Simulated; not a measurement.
Input

```yaml
crystal:
  lattice:
    - [0.0, 2.3784316585, 2.3784316585]
    - [2.3784316585, 0.0, 2.3784316585]
    - [2.3784316585, 2.3784316585, 0.0]
  atoms:
    - { symbol: Sn, position: [0.0, 0.0, 0.0] }
hamiltonian:
  xc: lda
  pseudopotentials:
    kind: paw
    paw:
      Sn: "pseudopotentials/Sn.paw"
basis:
  ecutwfc: 420
  fft_grid_basis: typed
kpoints:
  mp_grid: { grid: [13, 13, 13], shift: [0, 0, 0] }
magnetization:
  spin_polarized: false
scf:
  occupations: { method: fermi_dirac, width: 0.1 }
  lower_state_search: "off"
output:
  stress: true
```

Output

```
Warning: the record states the generating functional pbe (its physics header spells it `PBE`), which answers neither for hamiltonian.xc's functional nor for the lda family's — results may be inconsistent (PPs are generated against a specific XC)
Engine: dft, aarch64-unknown-linux-gnu
Pseudopotentials: kind: paw
Pseudopotential: Sn, paw, valence charge 14, recommended cutoff 420 eV (normal) 
Functional definition: SPW92
  exchange = slater_x
  correlation = pw_c
Crystal: 1 atoms, lattice volume = 26.909 Å³
Basis set: ecut = 420 eV, 531 PW (Γ)
Bands: 11, of which v1, the nominal top of the filled ones, is band 7 counted from 1 (6 counted from 0)
Symmetry: 48 space group operations
Space group: Fm-3m (ITA 225), of the structure as read, at distance tolerance 3.0e-5 Å
k-points: 84 of 2197
Non-local potential: Sn, projectors of the file, l = 0: 2, l = 1: 2, l = 2: 2, l = 3: 2
PAW form: soft (Blöchl's): semilocal exchange-correlation on the pseudo side does not see the compensation charge
PAW frozen core: Sn, regenerated for the run's functional, and the local potential with it (the file was generated under x = pbe(κ = 0.804, μ = 0.2195149727645171), c = pbe(β = 0.06672455060314922))
PAW one-centre angular grid: Sn, 590 points (default); XC on 64 Gauss nodes
Initial density: superposition of atomic densities (neutral atoms: chi_scale 0, normalization atom), corrected by the library's trained network
Initial wavefunctions: pseudopotential atomic-orbital guess
Functional: x = slater, c = lda
SCF iter   1: F=—  HF=-5879.490986 eV  |F-HF|=—  |Δ(HF+E_count)|=         —  Δρ=6.85e-3  dr2=5.87e-3  ethr=1.77e-3  ⟨swp⟩=5.0  Hψ=5482  notcnv=0
SCF iter   2: F=—  HF=-5879.488444 eV  |F-HF|=—  |Δ(HF+E_count)|=   2.54e-3  Δρ=3.66e-3  dr2=1.83e-3  ethr=4.19e-5  ⟨swp⟩=1.4  Hψ=1631  notcnv=0
SCF iter   3: F=—  HF=-5879.487780 eV  |F-HF|=—  |Δ(HF+E_count)|=   6.64e-4  Δρ=2.51e-4  dr2=1.93e-5  ethr=1.31e-5  ⟨swp⟩=2.7  Hψ=1556  notcnv=0
SCF iter   4: F=—  HF=-5879.487781 eV  |F-HF|=—  |Δ(HF+E_count)|=   1.56e-6  Δρ=2.63e-4  dr2=1.55e-5  ethr=1.38e-7  ⟨swp⟩=2.0  Hψ=1497  notcnv=0
SCF iter   5: F=—  HF=-5879.487772 eV  |F-HF|=—  |Δ(HF+E_count)|=   8.88e-6  Δρ=1.22e-4  dr2=3.41e-6  ethr=1.10e-7  ⟨swp⟩=2.8  Hψ=1659  notcnv=0
SCF iter   6: F=—  HF=-5879.487770 eV  |F-HF|=—  |Δ(HF+E_count)|=   2.44e-6  Δρ=3.07e-5  dr2=2.18e-7  ethr=2.43e-8  ⟨swp⟩=2.0  Hψ=1444  notcnv=0
SCF iter   7: F=-5879.487770 eV  HF=-5879.487770 eV  |F-HF|=3.79e-9  |Δ(HF+E_count)|=   1.60e-7  Δρ=3.48e-6  dr2=2.41e-9  ethr=7.14e-10  ⟨swp⟩=4.7  Hψ=2938  notcnv=0
SCF 1 converged in 7 iterations: F = -5879.487770 eV  dr2 = 2.41e-9
SCF converged after 7 iterations
Free energy (F): -5879.487770 eV
Harris-Foulkes:  -5879.487770 eV  (|F-HF|=3.79e-9)
Internal energy: -5879.470260 eV  (E = F + TS)
E sigma→0 (E₀):  -5879.479015 eV
Entropy (-TS):   -0.017510 eV (-17.510 meV/atom)
Fermi energy:    10.747023 eV
--- Per-component energies (eV) ---
  E_band       = -82.425251
  E_kinetic    = 187.297904
  E_local      = -822.078399  (includes V_loc(G=0)·N_el)
  E_nonlocal   = -28.423497
  E_hartree    = 515.933403
  E_xc         = -379.613786
  E_vxc        = -99.193383  (∫ρ·V_xc dr)
  E_paw        = -3992.871205  (= ΣΔE_a)
  E_vpaw       = -351.896896  (= ΣTr[D̂ρ^β])
  E_aug_tail   = -0.000000  (compensation charges beyond the density's cutoff)
  E_ewald      = -1360.139578
  E_core_change = 0.424898  (= ΣΔE_core)
  E_smearing   = -0.017510  (= −TS)
  E_closure    = 0.000000  (closes the sum)
  Σ components = -5879.487770   (vs F -5879.487770, Δ=0.00e0)
--- Stress (GPa, compression-positive) ---
       -2.141506       0.000000       0.000000
        0.000000      -2.141506      -0.000000
        0.000000       0.000000      -2.141506
  P = ⅓ Tr σ = -2.1415 GPa (-21.415 kbar)
```

Timing: the run behind this took 0.96 s of wall time on 2 threads (processor not recorded). The program was a development build.
